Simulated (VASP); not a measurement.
Wanted: the native input for a VASP 6.6.1 run.

```yaml
Task: relaxation of cell and atoms
Functional: PBE
Dispersion: D3(BJ)
Potentials_or_basis: VASP PAW PBE potentials, release 64 (Ag, I)
Cutoff: 600 eV
k_mesh: 6 × 6 × 4
Occupations: gaussian, width 0.1 eV
Spin: no spin polarisation
Dipole_correction: no
Further_INCAR_settings: ALGO = Normal; EDIFF = 1e-06; IBRION = 2; EDIFFG = -0.04; NSW = 90; ISIF = 3
```

The structure of AgI2 lies in POSCAR:

```
AgI2
1.0
    3.7209524000      0.0000000000      0.0000000000
   -1.8604762000      3.2224393000      0.0000000000
    0.0000000000      0.0000000000      6.5956342300
Ag I
1 2
Direct
    0.0000000000      0.0000000000      0.0000000000
    0.3333333300      0.6666666700      0.2407375900
    0.6666666700      0.3333333300      0.7592624100
```

The cell was built by a generator and needn't be a form met in nature.

The cell isn't the ideal one: sheets of the VS2 type stacked, one a cell (P-3m1, No. 164).

These files were run (other wordings do the same):

INCAR

```
ALGO = Normal ; EDIFF = 1E-6
EDIFFG = -0.04 ; ENCUT = 600
GGA = PE ; IBRION = 2
ISIF = 3 ; ISMEAR = 0
IVDW = 12 ; LASPH = True
LCHARG = False ; LREAL = False
LWAVE = False ; NELM = 100
NSW = 90 ; PREC = Accurate
SIGMA = 0.1
```

KPOINTS

```
k-points
0
Gamma
  6 6 4
```

Potentials or basis: VASP PAW PBE potentials, release 64 (Ag, I).

Run with:

```bash
$ cat potpaw_PBE.64/Ag/POTCAR potpaw_PBE.64/I/POTCAR > POTCAR
$ mpirun -np 1 vasp_std > vasp.out
```

Results of the run:

```json
{
 "Relaxed volume": "30.61 Å³/atom",
 "Relaxed cell": "a = 4.231 Å, b = 4.231 Å, c = 5.924 Å, α = 90.00°, β = 90.00°, γ = 120.00°",
 "Space group after relaxing (to 0.05 Å)": "P-3m1 (No. 164)",
 "Energy gained by relaxing": "337.3 meV/atom",
 "Ionic steps": "28",
 "Pressure after relaxing": "0.0 GPa",
 "Largest force after relaxing": "0.015 eV/Å",
 "Band gap on the k mesh": "none (metal or under the smearing width)",
 "Dispersion energy per atom": "-0.393 eV"
}
```

Caveat: the volume moved by over 15 % at a fixed basis, so the end points are rough; an odd number of electrons without spin polarisation forces a metal; a magnetic or distorted state may lie lower.

Wall time 7.9 min on 1 thread of Intel(R) Xeon(R) Platinum 8559C (Emerald Rapids), with other jobs on the host, peak memory 0.24 GiB.
